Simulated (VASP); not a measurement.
CuAgS2:

```
Cu Ag S
1.0
     4.02427    0.00000    0.00000
    -2.01213    3.48512    0.00000
     0.00000    0.00000    6.61904
Cu Ag S
1 1 2
Direct
  0.33333 0.66667 0.49721
  0.66667 0.33333 0.99928
  0.33333 0.66667 0.11774
  0.66667 0.33333 0.63376
```

The cell was built by a generator and needn't be a form met in nature.

* Program: VASP 6.6.1
* Task: relaxation of cell and atoms
* Functional: PBE
* Potentials or basis: VASP PAW PBE potentials, release 64 (Cu, Ag, S)
* Cutoff: 600 eV
* k mesh: 8 × 8 × 4
* Occupations: gaussian, width 0.05 eV
* Spin: no spin polarisation

At the start: pressure -5.3 GPa; volume 23.21 Å³/atom.

**Question.** Where does the relaxation end?

**Answer.** Over 19 steps the energy falls by 145.6 meV/atom and the volume is 20.12 Å³/atom (-13.3 %); space group P3m1 (No. 156, to 0.05 Å).

Step by step:
| step | energy change (eV) | largest force (eV/Å) | pressure (GPa) | volume (Å³) |
| --- | --- | --- | --- | --- |
| 1 | 0.0000 | 1.3542 | -5.35 | 92.83 |
| 2 | -0.3439 | 1.3133 | -0.04 | 82.81 |
| 3 | -0.3684 | 1.3529 | 2.44 | 79.78 |
| 4 | -0.5142 | 0.5642 | 1.57 | 79.94 |
| 5 | -0.5355 | 0.4405 | 1.37 | 80.03 |
| 6 | -0.5534 | 0.2418 | -0.88 | 82.37 |
| 7 | -0.5536 | 0.2572 | -0.70 | 82.18 |
| 8 | -0.5639 | 0.1663 | -0.44 | 81.66 |
| 9 | -0.5731 | 0.1687 | 0.16 | 80.68 |
| 10 | -0.5732 | 0.1845 | 0.17 | 80.56 |
| 11 | -0.5781 | 0.1357 | -0.04 | 80.71 |
| 12 | -0.5799 | 0.0959 | -0.25 | 80.85 |
| 13 | -0.5818 | 0.0726 | 0.22 | 80.22 |
| 14 | -0.5818 | 0.0721 | 0.26 | 80.20 |
| 15 | -0.5823 | 0.0137 | -0.15 | 80.62 |
| 16 | -0.5825 | 0.0201 | -0.05 | 80.47 |
| 17 | -0.5825 | 0.0227 | -0.01 | 80.46 |
| 18 | -0.5825 | 0.0213 | 0.02 | 80.46 |
| 19 | -0.5826 | 0.0165 | 0.03 | 80.48 |

Final structure:
```xyz
4
Lattice="3.7411 0.0000 0.0000 -1.8705 3.2399 0.0000 0.0000 0.0000 6.6402" Properties=species:S:1:pos:R:3 pbc="T T T"
Cu    0.0000    2.1599    3.2820
Ag    1.8705    1.0800    6.5130
S     0.0000    2.1599    1.0726
S     1.8705    1.0800    4.0595
```

Caveat: the run has no spin polarisation.

Time and hardware: the PBE cell relaxation behind this (4 atoms in its input) took 9.6 min of wall time on one MPI rank of AMD EPYC 9R45 (Zen 5). Command: `mpirun -np 1 vasp_std > vasp.out`. The host was shared with other jobs.
